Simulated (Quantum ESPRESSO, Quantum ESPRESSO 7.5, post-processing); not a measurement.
**C(111), H on both faces: a series in the number of bilayers**

Wanted: a table for C(111), H on both faces against the number of bilayers, and what can be fitted to it.

Program: Quantum ESPRESSO 7.5. Level of theory: plane-wave DFT, PBE, GBRV ultrasoft pseudopotentials. Results are calculated unless marked as measured.

Most raw output is cut from this account.

## (1) The starting structure

Symmetry: Fd-3m, No. 227, cubic system. The conventional cell has a = 3.570 Å, b = 3.570 Å, c = 3.570 Å, α = 90.00°, β = 90.00°, γ = 90.00°. C has 4 C at 1.55 Å nearest.

Set-up: All atoms relax in a periodic cell with 16 Å of vacuum in the starting cell; runs with a sawtooth field of 0 and 0.1 V/Å and a dipole correction follow on the relaxed atoms, and bands along a path. Fermi-Dirac smearing of 0.002 Ry. The slabs take the lattice constants of the bulk relaxed by the same program.

Members 4, 5, 6 and 7 took the same steps and show in the table alone.

## (2) Relaxing cell and ions of the reference

The bulk crystal is relaxed in cell and atoms; the members are built on its lattice constants.

Contents of ref.vc.in:

```
&control
  prefix = 'ref.vc'
  outdir = './out'
  pseudo_dir = './pseudo'
  nstep = 40
  forc_conv_thr = 0.0003
  calculation = 'vc-relax'
/
&system
  ibrav = 0
  nat = 6
  ntyp = 1
  ecutwfc = 50
  ecutrho = 250
  occupations = 'smearing'
  smearing = 'fd'
  degauss = 0.002
/
&electrons
  conv_thr = 1e-09
  mixing_beta = 0.4
  electron_maxstep = 120
/
&ions
/
&cell
  press_conv_thr = 0.3
/
ATOMIC_SPECIES
  C   12.0110  c_pbe_v1.2.uspp.F.UPF
CELL_PARAMETERS angstrom
  2.52437120883597 0.00000000000000 0.00000000000000
  -1.26218560441799 2.18616959543399 0.00000000000000
  0.00000000000000 0.00000000000000 6.18342138302089
ATOMIC_POSITIONS crystal
  C   0.000000000000 0.000000000000 0.000000000000
  C   0.333333333333 0.666666666667 0.083333333333
  C   0.333333333333 0.666666666667 0.333333333333
  C   0.666666666667 0.333333333333 0.416666666667
  C   0.666666666667 0.333333333333 0.666666666667
  C   0.000000000000 0.000000000000 0.750000000000
K_POINTS automatic
  10 10 4 0 0 0
```

Launch:

```
$ OMP_NUM_THREADS=1 mpirun -n 4 pw.x -nk 4 -in ref.vc.in > ref.vc.out
```

Wall time 17 s (4 MPI ranks of Arm Neoverse V1, shared host); peak memory 0.28 GiB.

Little changed from the start: no atom moved by 0.005 Å and no cell edge by 0.1 %.

 The last row is no step: it is a fresh SCF in the final cell with a new plane-wave basis, -0 meV from the row before.

This step gave:

```
free energy  : -937.2335 eV
Fermi energy : 16.82 eV
```

## (3) Self-consistent run of the reference

A bulk run at that cell gives the reference energy and levels.

Contents of ref.bulk.in:

```
&control
  prefix = 'ref.bulk'
  outdir = './out'
  pseudo_dir = './pseudo'
  calculation = 'scf'
  tprnfor = .true.
/
&system
  ibrav = 0
  nat = 6
  ntyp = 1
  ecutwfc = 40
  ecutrho = 200
  occupations = 'smearing'
  smearing = 'fd'
  degauss = 0.002
  nbnd = 16
/
&electrons
  conv_thr = 1e-09
  mixing_beta = 0.4
  electron_maxstep = 120
/
ATOMIC_SPECIES
  C   12.0110  c_pbe_v1.2.uspp.F.UPF
CELL_PARAMETERS angstrom
  2.52546400400000 0.00000000000000 0.00000000000000
  -1.26273200200000 2.18711598400000 0.00000000000000
  0.00000000000000 0.00000000000000 6.18605516100000
ATOMIC_POSITIONS crystal
  C   0.000000000000 0.000000000000 0.000000036300
  C   0.333333333300 0.666666666700 0.083333334900
  C   0.333333333300 0.666666666700 0.333333418400
  C   0.666666666700 0.333333333300 0.416666692800
  C   0.666666666700 0.333333333300 0.666666620400
  C   0.000000000000 0.000000000000 0.749999897200
K_POINTS automatic
  10 10 4 0 0 0
```

Launch:

```
$ OMP_NUM_THREADS=1 mpirun -n 4 pw.x -nk 4 -in ref.bulk.in > ref.bulk.out
```

The job ended after 2.9 s (4 MPI ranks; peak memory 0.25 GiB; 11 s of CPU time).

Read from the output:

* free energy: -937.2101 eV
* Fermi energy: 16.83 eV
* valence top, on the run's zero: 13.27 eV
* conduction bottom, on the run's zero: 17.46 eV
* gap by band count: 4.185 eV

## (4) Relaxation with pw.x, 2 bilayers

What the set-up leaves free in this member is relaxed.

System of this step: C(111), H on both faces, 2 bilayers. The cell holds 6 atoms: 2 H and 4 C. Cell: a = 2.525 Å, b = 2.525 Å, c = 20.825 Å, α = 90.0°, β = 90.0°, γ = 120.0°. It derives from C. Vacuum lies along c.

Contents of m0.relax.in:

```
&control
  prefix = 'm0.relax'
  outdir = './out'
  pseudo_dir = './pseudo'
  nstep = 80
  forc_conv_thr = 0.0006
  calculation = 'relax'
/
&system
  ibrav = 0
  nat = 6
  ntyp = 2
  ecutwfc = 40
  ecutrho = 200
  occupations = 'smearing'
  smearing = 'fd'
  degauss = 0.002
/
&electrons
  conv_thr = 1e-08
  mixing_beta = 0.4
  electron_maxstep = 120
  mixing_mode = 'plain'
/
&ions
/
ATOMIC_SPECIES
  H   1.0080  h_pbe_v1.4.uspp.F.UPF
  C   12.0110  c_pbe_v1.2.uspp.F.UPF
CELL_PARAMETERS angstrom
  2.52546400400000 0.00000000000000 0.00000000000000
  -1.26273200200000 2.18711598395179 0.00000000000000
  0.00000000000000 0.00000000000000 20.82529216319988
ATOMIC_POSITIONS crystal
  H   0.000000000000 0.000000000000 0.384311896905
  C   0.000000000000 0.000000000000 0.438115562472
  C   0.333333333300 0.666666666700 0.462869337483
  C   0.333333333300 0.666666666700 0.537130662517
  C   0.666666666700 0.333333333300 0.561884437528
  H   0.666666666700 0.333333333300 0.615688103095
K_POINTS automatic
  12 12 1 0 0 0
```

Launch:

```
$ OMP_NUM_THREADS=1 mpirun -n 4 pw.x -nk 4 -in m0.relax.in > m0.relax.out
```

It took 26 s on 4 MPI ranks; peak memory 0.35 GiB.

Relaxation path:

| step | energy less that of the first step (eV) | largest force (eV/Å) |
| --- | --- | --- |
| 1 | 0.0000 | 0.9194 |
| 2 | -0.0185 | 0.3944 |
| 3 | -0.0249 | 0.1497 |
| 4 | -0.0275 | 0.1699 |
| 5 | -0.0293 | 0.1134 |
| 6 | -0.0299 | 0.0157 |
| 7 | -0.0299 | 0.0025 |

The atoms that moved most (Å):

| atom | dx | dy | dz | length |
| --- | --- | --- | --- | --- |
| H1 | 0.000 | 0.000 | 0.030 | 0.030 |
| H6 | 0.000 | 0.000 | -0.030 | 0.030 |
| C2 | 0.000 | 0.000 | 0.022 | 0.022 |
| C5 | 0.000 | 0.000 | -0.022 | 0.022 |
| C4 | 0.000 | 0.000 | 0.007 | 0.007 |
| C3 | 0.000 | 0.000 | -0.007 | 0.007 |

The relaxation lowers the energy by 5 meV an atom.

Numbers from this step:

| Quantity | Value |
| --- | --- |
| free energy | -657.1975 eV |
| Fermi energy | 0.6738 eV |

## (5) Self-consistent run, 2 bilayers

A run with the dipole correction and no field is the reference.

Contents of m0.f0.in:

```
&control
  prefix = 'm0.f0'
  outdir = './out'
  pseudo_dir = './pseudo'
  calculation = 'scf'
  tprnfor = .true.
  tefield = .true.
  dipfield = .true.
/
&system
  ibrav = 0
  nat = 6
  ntyp = 2
  ecutwfc = 40
  ecutrho = 200
  occupations = 'smearing'
  smearing = 'fd'
  degauss = 0.002
  edir = 3
  emaxpos = 0.97
  eopreg = 0.04
  eamp = 0.0
  nbnd = 13
/
&electrons
  conv_thr = 1e-09
  mixing_beta = 0.4
  electron_maxstep = 120
  mixing_mode = 'plain'
/
ATOMIC_SPECIES
  H   1.0080  h_pbe_v1.4.uspp.F.UPF
  C   12.0110  c_pbe_v1.2.uspp.F.UPF
CELL_PARAMETERS angstrom
  2.52546400400000 0.00000000000000 0.00000000000000
  -1.26273200200000 2.18711598395179 0.00000000000000
  0.00000000000000 0.00000000000000 20.82529216319988
ATOMIC_POSITIONS crystal
  H   0.000000000000 0.000000000000 0.385749091800
  C   0.000000000000 0.000000000000 0.439181106900
  C   0.333333333300 0.666666666700 0.462554464500
  C   0.333333333300 0.666666666700 0.537445535500
  C   0.666666666700 0.333333333300 0.560818893100
  H   0.666666666700 0.333333333300 0.614250908200
K_POINTS automatic
  12 12 1 0 0 0
```

Launch:

```
$ OMP_NUM_THREADS=1 mpirun -n 4 pw.x -nk 4 -in m0.f0.in > m0.f0.out
```

Run time: 13 s. Hardware: 4 MPI ranks; peak memory 0.36 GiB.

This step gave:

- dipole along the normal: 0 e·Å
- valence top, on the run's zero: -0.5740 eV
- conduction bottom, on the run's zero: 2.449 eV
- gap by band count: 3.023 eV

## (6) Potential by pp.x, 2 bilayers

plot_num = 11 writes the bare and Hartree potential, from which vacuum levels or, in a crystal, the mean potential are read.

Contents of m0.f0.pot.in:

```
&inputpp
  prefix = 'm0.f0'
  outdir = './out'
  filplot = 'm0.f0.pot.dat'
  plot_num = 11
/
```

Launch:

```
$ OMP_NUM_THREADS=1 mpirun -n 4 pp.x -in m0.f0.pot.in > m0.f0.pot.out
```

Run time: 0.7 s. Hardware: 4 MPI ranks; peak memory 0.1 GiB; 2.5 s of CPU time.

This step gave:

| Property | Result |
| --- | --- |
| slope of the potential above | 3.26e-6 eV/Å |
| upper vacuum line continued to the top atoms, over the valence top | 4.128 eV |
| slope of the potential below | -2.04e-6 eV/Å |
| lower vacuum line continued to the bottom atoms, over the valence top | 4.128 eV |
| vacuum level at the upper face over the valence top of the mesh | 4.128 eV |
| vacuum level at the lower face over the valence top of the mesh | 4.128 eV |

Electrostatic potential energy of an electron, with the sawtooth; zero at the highest filled level of the SCF mesh. The potential energy, planar mean by z:

| z (Å) | potential energy, planar mean (eV) |
| --- | --- |
| 0.0 | 4.13 |
| 0.5 | 4.13 |
| 1.0 | 4.13 |
| 1.5 | 4.13 |
| 2.0 | 4.13 |
| 2.5 | 4.13 |
| 3.0 | 4.13 |
| 3.5 | 4.13 |
| 4.0 | 4.13 |
| 4.5 | 4.13 |
| 5.0 | 4.13 |
| 5.5 | 4.12 |
| 6.0 | 4.11 |
| 6.5 | 4.07 |
| 7.0 | 3.88 |
| 7.5 | 2.99 |
| 8.0 | 0.295 |
| 8.5 | -0.560 |
| 9.0 | -13.5 |
| 9.5 | -19.2 |
| 10.0 | -7.18 |
| 10.5 | -0.917 |
| 11.0 | -12.5 |
| 11.5 | -19.4 |
| 12.0 | -8.11 |
| 12.5 | 0.434 |
| 13.0 | 1.08 |
| 13.5 | 3.46 |
| 14.0 | 3.98 |
| 14.5 | 4.09 |
| 15.0 | 4.12 |
| 15.5 | 4.13 |
| 16.0 | 4.13 |
| 16.5 | 4.13 |
| 17.0 | 4.13 |
| 17.5 | 4.13 |
| 18.0 | 4.13 |
| 18.5 | 4.13 |
| 19.0 | 4.13 |
| 19.5 | 4.13 |
| 20.0 | 4.13 |
| 20.5 | 4.13 |

## (7) Self-consistent run, 2 bilayers: field 0.1 V/Å

The same atoms in a field; the change of the dipole measures the screening.

m0.f1.in, as its differences from the input of step 5:

```diff
@@ -1,3 +1,3 @@
 &control
-  prefix = 'm0.f0'
+  prefix = 'm0.f1'
   outdir = './out'
@@ -21,3 +21,3 @@
   eopreg = 0.04
-  eamp = 0.0
+  eamp = 0.00194469
   nbnd = 13
@@ -29,2 +29,3 @@
   mixing_mode = 'plain'
+  startingpot = 'file'
 /
```

Launch:

```
$ cp -r out/m0.f0.save out/m0.f1.save
$ OMP_NUM_THREADS=1 mpirun -n 4 pw.x -nk 4 -in m0.f1.in > m0.f1.out
```

Wall time 11 s (4 MPI ranks); peak memory 0.36 GiB; 43 s of CPU time.

This step gave:

| Item | Value |
| --- | --- |
| free energy | -657.1983 eV |
| Fermi energy | 0.6594 eV |
| dipole along the normal | 0.01593 e·Å |
| valence top, on the run's zero | -0.5589 eV |
| conduction bottom, on the run's zero | 2.388 eV |
| gap by band count | 2.947 eV |

## (8) Electrostatic potential, 2 bilayers

Contents of m0.f1.pot.in:

```
&inputpp
  prefix = 'm0.f1'
  outdir = './out'
  filplot = 'm0.f1.pot.dat'
  plot_num = 11
/
```

Launch:

```
$ OMP_NUM_THREADS=1 mpirun -n 4 pp.x -in m0.f1.pot.in > m0.f1.pot.out
```

It took 0.69 s on 4 MPI ranks; peak memory 0.11 GiB; 2.5 s of CPU time.

Numbers from this step:

| Property | Result |
| --- | --- |
| slope of the potential above | 0.1000 eV/Å |
| upper vacuum line continued to the top atoms, over the valence top | 4.106 eV |
| slope of the potential below | 0.10000 eV/Å |
| lower vacuum line continued to the bottom atoms, over the valence top | 4.152 eV |

Electrostatic potential energy of an electron, with the sawtooth; zero at the highest filled level of the SCF mesh. The potential energy, planar mean by z:

| z (Å) | potential energy, planar mean (eV) |
| --- | --- |
| 0.0 | 3.74 |
| 0.5 | 3.40 |
| 1.0 | 3.45 |
| 1.5 | 3.50 |
| 2.0 | 3.55 |
| 2.5 | 3.60 |
| 3.0 | 3.65 |
| 3.5 | 3.70 |
| 4.0 | 3.75 |
| 4.5 | 3.80 |
| 5.0 | 3.85 |
| 5.5 | 3.89 |
| 6.0 | 3.93 |
| 6.5 | 3.94 |
| 7.0 | 3.79 |
| 7.5 | 2.94 |
| 8.0 | 0.260 |
| 8.5 | -0.588 |
| 9.0 | -13.5 |
| 9.5 | -19.2 |
| 10.0 | -7.18 |
| 10.5 | -0.916 |
| 11.0 | -12.4 |
| 11.5 | -19.4 |
| 12.0 | -8.09 |
| 12.5 | 0.464 |
| 13.0 | 1.12 |
| 13.5 | 3.53 |
| 14.0 | 4.09 |
| 14.5 | 4.24 |
| 15.0 | 4.32 |
| 15.5 | 4.37 |
| 16.0 | 4.43 |
| 16.5 | 4.48 |
| 17.0 | 4.53 |
| 17.5 | 4.58 |
| 18.0 | 4.63 |
| 18.5 | 4.68 |
| 19.0 | 4.73 |
| 19.5 | 4.78 |
| 20.0 | 4.83 |
| 20.5 | 4.32 |

The slope in the vacuum is 0.100 eV/Å for an applied 0.10 V/Å, as it should be.

## (9) Response between 0 and 0.1 V/A, ions held, 2 bilayers

The polarisability follows from the two dipoles.

Read from the output:

| Quantity | Value |
| --- | --- |
| change of slope in the vacuum | 0.10000 eV/Å |
| polarisability a cell | 2.293 Å³ |
| sheet polarisability 4πα/A | 5.218 Å |

The change of the potential energy, second field less first by z:

z (Å), change of the potential energy, second field less first (eV) and a bar from the least value:
```
      0.0     -0.389 #######
      0.5     -0.729 
      1.0     -0.679 #
      1.5     -0.629 ##
      2.0     -0.579 ###
      2.5     -0.529 ####
      3.0     -0.479 #####
      3.5     -0.429 ######
      4.0     -0.379 #######
      4.5     -0.329 ########
      5.0     -0.280 #########
      5.5     -0.230 ##########
      6.0     -0.181 ############
      6.5     -0.133 #############
      7.0     -0.090 #############
      7.5     -0.055 ##############
      8.0     -0.035 ###############
      8.5     -0.027 ###############
      9.0     -0.018 ###############
      9.5     -0.015 ###############
     10.0     -0.008 ###############
     10.5      0.002 ###############
     11.0      0.011 ################
     11.5      0.015 ################
     12.0      0.021 ################
     12.5      0.030 ################
     13.0      0.041 ################
     13.5      0.067 #################
     14.0      0.105 ##################
     14.5      0.151 ##################
     15.0      0.199 ####################
     15.5      0.249 #####################
     16.0      0.299 ######################
     16.5      0.349 #######################
     17.0      0.399 ########################
     17.5      0.449 #########################
     18.0      0.499 ##########################
     18.5      0.549 ###########################
     19.0      0.599 ############################
     19.5      0.649 #############################
     20.0      0.699 ##############################
     20.5      0.188 ###################
```

## (10) Band structure, 2 bilayers

Bands along a path place the edges.

m0.bands.in, as its differences from the input of step 7:

```diff
@@ -1,7 +1,6 @@
 &control
-  prefix = 'm0.f1'
+  prefix = 'm0.bands'
   outdir = './out'
   pseudo_dir = './pseudo'
-  calculation = 'scf'
-  tprnfor = .true.
+  calculation = 'bands'
   tefield = .true.
@@ -21,11 +20,10 @@
   eopreg = 0.04
-  eamp = 0.00194469
-  nbnd = 13
+  eamp = 0.0
+  nbnd = 15
 /
 &electrons
-  conv_thr = 1e-09
+  conv_thr = 1e-07
   mixing_beta = 0.4
   electron_maxstep = 120
-  mixing_mode = 'plain'
-  startingpot = 'file'
+  mixing_mode = 'local-TF'
 /
@@ -45,3 +43,7 @@
   H   0.666666666700 0.333333333300 0.614250908200
-K_POINTS automatic
-  12 12 1 0 0 0
+K_POINTS crystal_b
+4
+  0.0000000000 0.0000000000 0.0000000000 10
+  0.5000000000 0.0000000000 0.0000000000 10
+  0.3333333333 0.3333333333 0.0000000000 10
+  0.0000000000 0.0000000000 0.0000000000 1
```

Launch:

```
$ cp -r out/m0.f0.save out/m0.bands.save
$ cp out/m0.f0.xml out/m0.bands.xml
$ OMP_NUM_THREADS=1 mpirun -n 4 pw.x -nk 4 -in m0.bands.in > m0.bands.out
```

Elapsed: 3.8 s, on 4 MPI ranks; peak memory 0.28 GiB; 15 s of CPU time.

This step gave:

* dipole along the normal: 0 e·Å
* valence top, on the run's zero: -0.5741 eV
* conduction bottom, on the run's zero: 2.449 eV
* gap by band count: 3.023 eV

Band numbers count within the set of bands kept for display. The electronic bands at the labelled points (eV, zero at the highest filled level of the SCF mesh; v1 is the highest filled band, c1 the lowest empty one):

| point | v4 | v3 | v2 | v1 | c1 | c2 | c3 | c4 |
| --- | --- | --- | --- | --- | --- | --- | --- | --- |
| Γ | -1.38 | -1.38 | 0.00 | 0.00 | 3.02 | 3.50 | 4.23 | 4.76 |
| halfway | -4.54 | -3.41 | -1.98 | -1.74 | 4.64 | 4.80 | 5.90 | 6.65 |
| M | -5.77 | -4.72 | -3.02 | -2.98 | 6.35 | 6.44 | 8.29 | 8.69 |
| halfway | -6.04 | -5.69 | -4.43 | -3.30 | 6.92 | 8.33 | 9.01 | 9.16 |
| K | -8.05 | -4.57 | -4.57 | -4.55 | 7.83 | 7.83 | 8.91 | 10.58 |
| halfway | -5.28 | -4.01 | -3.63 | -1.84 | 5.20 | 5.30 | 6.57 | 7.26 |
| Γ | -1.38 | -1.38 | 0.00 | 0.00 | 3.02 | 3.50 | 4.23 | 4.76 |

Along this path the valence top lies at Γ and the conduction bottom at Γ.

## (11) Relaxation with pw.x, 3 bilayers

System of this step: C(111), H on both faces, 3 bilayers. The cell holds 8 atoms: 2 H and 6 C. Its edges and angles: a = 2.525 Å, b = 2.525 Å, c = 22.887 Å, α = 90.0°, β = 90.0°, γ = 120.0°. It derives from C. Vacuum lies along c.

Contents of m1.relax.in:

```
&control
  prefix = 'm1.relax'
  outdir = './out'
  pseudo_dir = './pseudo'
  nstep = 80
  forc_conv_thr = 0.0006
  calculation = 'relax'
/
&system
  ibrav = 0
  nat = 8
  ntyp = 2
  ecutwfc = 40
  ecutrho = 200
  occupations = 'smearing'
  smearing = 'fd'
  degauss = 0.002
/
&electrons
  conv_thr = 1e-08
  mixing_beta = 0.4
  electron_maxstep = 120
  mixing_mode = 'plain'
/
&ions
/
ATOMIC_SPECIES
  H   1.0080  h_pbe_v1.4.uspp.F.UPF
  C   12.0110  c_pbe_v1.2.uspp.F.UPF
CELL_PARAMETERS angstrom
  2.52546400400000 0.00000000000000 0.00000000000000
  -1.26273200200000 2.18711598395179 0.00000000000000
  0.00000000000000 0.00000000000000 22.88731055019989
ATOMIC_POSITIONS crystal
  H   0.000000000000 0.000000000000 0.349687549234
  C   0.000000000000 0.000000000000 0.398643806126
  C   0.333333333300 0.666666666700 0.421167404765
  C   0.333333333300 0.666666666700 0.488738200681
  C   0.666666666700 0.333333333300 0.511261799319
  C   0.666666666700 0.333333333300 0.578832595235
  C   0.000000000000 0.000000000000 0.601356193874
  H   0.000000000000 0.000000000000 0.650312450766
K_POINTS automatic
  12 12 1 0 0 0
```

Launch:

```
$ OMP_NUM_THREADS=1 mpirun -n 4 pw.x -nk 4 -in m1.relax.in > m1.relax.out
```

Elapsed: 30 s, on 4 MPI ranks; peak memory 0.35 GiB; 2 min of CPU time.

The steps of the relaxation:

| step | energy less that of the first step (eV) | largest force (eV/Å) |
| --- | --- | --- |
| 1 | 0.0000 | 0.9340 |
| 2 | -0.0201 | 0.4066 |
| 3 | -0.0257 | 0.0851 |
| 4 | -0.0265 | 0.0957 |
| 5 | -0.0273 | 0.0920 |
| 6 | -0.0282 | 0.0639 |
| 7 | -0.0289 | 0.0175 |
| 8 | -0.0289 | 0.0011 |

The atoms that moved most (Å):

| atom | dx | dy | dz | length |
| --- | --- | --- | --- | --- |
| H8 | 0.000 | 0.000 | -0.029 | 0.029 |
| H1 | 0.000 | 0.000 | 0.029 | 0.029 |
| C7 | 0.000 | 0.000 | -0.022 | 0.022 |
| C2 | 0.000 | 0.000 | 0.022 | 0.022 |
| C6 | 0.000 | 0.000 | 0.006 | 0.006 |
| C3 | 0.000 | 0.000 | -0.006 | 0.006 |

The relaxation lowers the energy by 4 meV an atom.

Read from the output:

| Item | Value |
| --- | --- |
| free energy | -969.6043 eV |
| Fermi energy | 3.174 eV |

## (12) Ground state, 3 bilayers

Contents of m1.f0.in:

```
&control
  prefix = 'm1.f0'
  outdir = './out'
  pseudo_dir = './pseudo'
  calculation = 'scf'
  tprnfor = .true.
  tefield = .true.
  dipfield = .true.
/
&system
  ibrav = 0
  nat = 8
  ntyp = 2
  ecutwfc = 40
  ecutrho = 200
  occupations = 'smearing'
  smearing = 'fd'
  degauss = 0.002
  edir = 3
  emaxpos = 0.97
  eopreg = 0.04
  eamp = 0.0
  nbnd = 17
/
&electrons
  conv_thr = 1e-09
  mixing_beta = 0.4
  electron_maxstep = 120
  mixing_mode = 'plain'
/
ATOMIC_SPECIES
  H   1.0080  h_pbe_v1.4.uspp.F.UPF
  C   12.0110  c_pbe_v1.2.uspp.F.UPF
CELL_PARAMETERS angstrom
  2.52546400400000 0.00000000000000 0.00000000000000
  -1.26273200200000 2.18711598395179 0.00000000000000
  0.00000000000000 0.00000000000000 22.88731055019989
ATOMIC_POSITIONS crystal
  H   0.000000000000 0.000000000000 0.350964278300
  C   0.000000000000 0.000000000000 0.399596730500
  C   0.333333333300 0.666666666700 0.420889446700
  C   0.333333333300 0.666666666700 0.488779621100
  C   0.666666666700 0.333333333300 0.511220378900
  C   0.666666666700 0.333333333300 0.579110553300
  C   0.000000000000 0.000000000000 0.600403269500
  H   0.000000000000 0.000000000000 0.649035721700
K_POINTS automatic
  12 12 1 0 0 0
```

Launch:

```
$ OMP_NUM_THREADS=1 mpirun -n 4 pw.x -nk 4 -in m1.f0.in > m1.f0.out
```

Run time: 20 s. Hardware: 4 MPI ranks; peak memory 0.41 GiB; 78 s of CPU time.

Read from the output:

```
valence top, on the run's zero       : 0.8779 eV
conduction bottom, on the run's zero : 3.756 eV
gap by band count                    : 2.878 eV
```

## (13) Ground state, 3 bilayers: field 0.1 V/Å

m1.f1.in, as its differences from the input of step 12:

```diff
@@ -1,3 +1,3 @@
 &control
-  prefix = 'm1.f0'
+  prefix = 'm1.f1'
   outdir = './out'
@@ -21,3 +21,3 @@
   eopreg = 0.04
-  eamp = 0.0
+  eamp = 0.00194469
   nbnd = 17
@@ -29,2 +29,3 @@
   mixing_mode = 'plain'
+  startingpot = 'file'
 /
```

Launch:

```
$ cp -r out/m1.f0.save out/m1.f1.save
$ OMP_NUM_THREADS=1 mpirun -n 4 pw.x -nk 4 -in m1.f1.in > m1.f1.out
```

Wall time 18 s (4 MPI ranks); peak memory 0.39 GiB.

This step gave:

| Item | Value |
| --- | --- |
| free energy | -969.6053 eV |
| Fermi energy | 2.218 eV |
| dipole along the normal | 0.02140 e·Å |
| valence top, on the run's zero | 0.8936 eV |
| conduction bottom, on the run's zero | 3.636 eV |
| gap by band count | 2.743 eV |

[end of part 1 of 2]

[Logs are printed without paths, hosts, clocks, repeated set-up lines and the standing remarks that a program may print on its own settings, such as how far it seeks lower states.]

[Hosts, paths, dates, database ids (printed as entryN), source tags and the programs' standing remarks are cut or masked in the printed files.]

[Maps of the electrostatic potential energy from the unnamed code leave out the sawtooth potential of an applied field or a dipole correction, so their vacuum need not be flat; planar profiles and work functions include it.]
